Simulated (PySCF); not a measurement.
A mixed set of molecules.

All values: CAM-B3LYP/def2-SVPD (PySCF) at PBE0-D3(BJ)/def2-SVP geometries, gas phase, one conformer each. Core orbitals are frozen in the response; Δα² is half the sum of the squared differences of the principal polarisabilities. Atoms past krypton carry effective core potentials. The calculation is non-relativistic apart from the core potentials, for selenium too.

Question: Rank by dipole moment, lowest first.
A. `[CH3:1][CH:2]1[CH2:3][CH2:4][CH2:5][CH2:6][CH2:7]1` with C1–C2–C3–C4 179°, C2–C3–C4–C5 -55°, C3–C4–C5–C6 55°, C4–C5–C6–C7 -55° (methylcyclohexane)
B. `[H][In]([H])([H])<-[NH3]` (In(NH3)H3)
C. `[CH3:1][O:2][CH2:3][Se:4](=[O:5])(=[O:6])[CH2:7][F:8]` with C1–O2–C3–Se4 77°, O2–C3–Se4–O5 143°, C3–Se4–C7–F8 -76°
D. `[O:1]=[P:2]([OH:3])([OH:4])[OH:5]` with O1–P2–O3–H 0°, O1–P2–O4–H 1°, O1–P2–O5–H 172°

Answer: A (0.12 D), D (2.48 D), C (4.29 D), B (4.76 D).

Question: Rank by mean static polarisability, highest first.
A. `c1n[nH]cp1`
B. `[H][In]([H])([H])<-[NH3]`
C. `O=C1C=CC(=O)O1`
D. `O=P(O)(O)O`
E. `C1C(CCCC1)C`
F. `COC[Se](=O)(=O)CF`

Answer: E (12.16 Å³), F (11.62 Å³), A (8.72 Å³), B (8.41 Å³), C (7.94 Å³), D (5.60 Å³).

Question: Rank by HOMO energy, highest first.
A. `O=C1C=CC(=O)O1`
B. `O=P(O)(O)O`
C. `C([Se](=O)(=O)CF)OC`
D. `c1n[nH]cp1`
E. `CC1CCCCC1`
F. `[H][In]([H])([H])<-[NH3]`

Answer: D (-8.25 eV), F (-8.66 eV), C (-9.24 eV), E (-9.65 eV), A (-10.37 eV), B (-10.58 eV).

All values together:

```json
{"SMILES": "[H][In]([H])([H])<-[NH3]", "formula": "H6InN", "μ (D)": "4.76", "HOMO (eV)": "-8.66", "LUMO (eV)": "0.08", "α (Å³)": "8.41", "Δα (Å³)": "0.32", "electrons": "62", "α per electron (Å³)": "0.136", "ΔSCF removal energy (eV)": "–"}
{"SMILES": "CC(C)(C)C1CC1", "formula": "C7H14", "μ (D)": "0.07", "HOMO (eV)": "-9.30", "LUMO (eV)": "1.38", "α (Å³)": "12.23", "Δα (Å³)": "1.44", "electrons": "56", "α per electron (Å³)": "0.218", "ΔSCF removal energy (eV)": "9.99"}
{"SMILES": "c1n[nH]cp1", "formula": "C2H3N2P", "μ (D)": "2.35", "HOMO (eV)": "-8.25", "LUMO (eV)": "0.47", "α (Å³)": "8.72", "Δα (Å³)": "4.19", "electrons": "44", "α per electron (Å³)": "0.198", "ΔSCF removal energy (eV)": "–"}
{"SMILES": "O=C1C=CC(=O)O1", "formula": "C4H2O3", "μ (D)": "4.33", "HOMO (eV)": "-10.37", "LUMO (eV)": "-2.24", "α (Å³)": "7.94", "Δα (Å³)": "5.98", "electrons": "50", "α per electron (Å³)": "0.159", "ΔSCF removal energy (eV)": "11.46"}
{"SMILES": "CC1CCCCC1", "formula": "C7H14", "μ (D)": "0.12", "HOMO (eV)": "-9.65", "LUMO (eV)": "1.47", "α (Å³)": "12.16", "Δα (Å³)": "2.18", "electrons": "56", "α per electron (Å³)": "0.217", "ΔSCF removal energy (eV)": "10.37"}
{"SMILES": "COC[Se](=O)(=O)CF", "formula": "C3H7FO3Se", "μ (D)": "4.29", "HOMO (eV)": "-9.24", "LUMO (eV)": "0.42", "α (Å³)": "11.62", "Δα (Å³)": "2.08", "electrons": "92", "α per electron (Å³)": "0.126", "ΔSCF removal energy (eV)": "–"}
{"SMILES": "O=P(O)(O)O", "formula": "H3O4P", "μ (D)": "2.48", "HOMO (eV)": "-10.58", "LUMO (eV)": "0.32", "α (Å³)": "5.60", "Δα (Å³)": "0.48", "electrons": "50", "α per electron (Å³)": "0.112", "ΔSCF removal energy (eV)": "11.73"}
```

Conformers: `[CH3:1][CH:2]1[CH2:3][CH2:4][CH2:5][CH2:6][CH2:7]1` with C1–C2–C3–C4 179°, C2–C3–C4–C5 -55°, C3–C4–C5–C6 55°, C4–C5–C6–C7 -55°; `[CH3:1][O:2][CH2:3][Se:4](=[O:5])(=[O:6])[CH2:7][F:8]` with C1–O2–C3–Se4 77°, O2–C3–Se4–O5 143°, C3–Se4–C7–F8 -76°; `[O:1]=[P:2]([OH:3])([OH:4])[OH:5]` with O1–P2–O3–H 0°, O1–P2–O4–H 1°, O1–P2–O5–H 172°.

A dash marks a removal energy that wasn't run or isn't settled.

Question: How closely does the mean polarisability follow the number of electrons in this set?

Answer: The correlation coefficient is 0.46; α per electron runs from 0.112 to 0.218 Å³.

Cost: 7 timed runs behind this (TDDFT CAM-B3LYP/def2-SVPD; inputs of 8 to 21 atoms) took 6 s to 6.7 min of wall time each (median 1.8 min), on one thread of AMD EPYC 9R14 or Arm Neoverse V1 (where recorded). Some hosts were shared with other jobs.
